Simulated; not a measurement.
Method: DFT PBE, scalar-relativistic, plane waves, PAW. Settings: cutoff 420 eV, Γ-centred meshes spaced at most about 0.3 Å⁻¹ (2π included), Gaussian smearing. No spin polarisation in the final relaxations.

All energies are static (0 K, no zero-point motion).

Two forms of Cd4Te3Se were relaxed alike.

A.

```xyz
8
Lattice="4.6110 0.0000 0.0000 0.0000 4.6110 0.0000 0.0000 0.0000 12.9924" Properties=species:S:1:pos:R:3 pbc="T T T"
Cd    2.3055    0.0000    8.1818
Cd    0.0000    2.3055   11.5394
Cd    2.3055    0.0000    1.4530
Cd    0.0000    2.3055    4.8106
Te    2.3055    2.3055    3.1301
Te    0.0000    0.0000    6.4962
Te    2.3055    2.3055    9.8623
Se    0.0000    0.0000    0.0000
```

B.

```xyz
8
Lattice="4.6046 0.0000 0.0000 -2.3023 3.9877 0.0000 0.0000 0.0000 15.0715" Properties=species:S:1:pos:R:3 pbc="T T T"
Cd    2.3023    1.3292    3.6071
Cd    2.3023    1.3292   11.3646
Cd    0.0000    2.6584    7.4892
Cd    0.0000    2.6584    0.1671
Te    2.3023    1.3292    6.4805
Te    2.3023    1.3292   14.2275
Te    0.0000    2.6584   10.3534
Se    0.0000    2.6584    2.8548
```

Question: Which would you expect to be lower, and how large is the difference?

Answer: A is lower, by 6 meV/atom. A has Te and Se ordered on zinc blende sites, space group P-4m2 (No. 115), 34.5 Å³/atom and a gap of 0.48 eV on its mesh; B has Te and Se ordered on wurtzite sites, space group P3m1 (No. 156), 34.6 Å³/atom and a gap of 0.32 eV. In A, around Cd on its first site lie 4 Te at 2.85–2.86 Å; around Te on a site of symmetry 2mm lie 4 Cd at 2.85 Å; Se is surrounded by 4 Cd at 2.73 Å; 2 more sites not described. In B, Cd on its first site has 3 Se at 2.76 Å and 1 Te at 2.87 Å; Te on its first site has 4 Cd at 2.84–2.87 Å; Se has 4 Cd at 2.69–2.76 Å; 5 more sites not described. Both come from invented guesses.

These runs have no spin–orbit coupling, which can matter for Te. Kohn–Sham gaps at this level usually fall short of measured ones. The missing spin–orbit coupling can work the other way here. Cells relaxed within their symmetry can be saddle points.

Of two of the runs behind this (PBE cell relaxation; inputs of 8 atoms), the shorter needed 5.3 min of wall time and the longer 8.1 min, on one thread of Intel Xeon Platinum 8488C (Sapphire Rapids). Launch command: `dft run input.yaml --threads 1 --pin off --max-ram 2560MiB --backend cpu --events-out ev --progress --plain --runs-dir out`. The hosts were shared with other jobs. The program was a development build.
